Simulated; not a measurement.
# Structure optimisation: aluminium, diamond

Theory: DFT, r2SCAN, plane waves (500 eV) with PAW, scalar-relativistic. The PAW files were generated under PBE, with cores re-solved for the functional.

k-point mesh 10×10×10, Fermi-Dirac smearing 0.1 eV, no spin polarisation. Cell and atoms relax.

Starting structure:

```yaml
crystal:
  lattice:
    - [0.00000, 2.81947, 2.81947]
    - [2.81947, 0.00000, 2.81947]
    - [2.81947, 2.81947, 0.00000]
  atoms:
    - { symbol: Al, position: [0.12500, 0.12500, 0.12500] }
    - { symbol: Al, position: [0.87500, 0.87500, 0.87500] }
```

**Question.** What cell does the relaxation end in?

**Answer.** Fd-3m with a = 6.027 Å; 27.37 Å³ per atom against 22.41 at the start (22.1 %).

**Question.** How much energy does the relaxation gain?

**Answer.** 158.2 meV per atom.

Cost: the r2SCAN relaxation behind this (2 atoms in its input) needed 22 s on one thread of Intel Xeon Platinum 8259CL (Skylake/Cascade Lake). The host was shared, so the time is rough. The program was a development build.
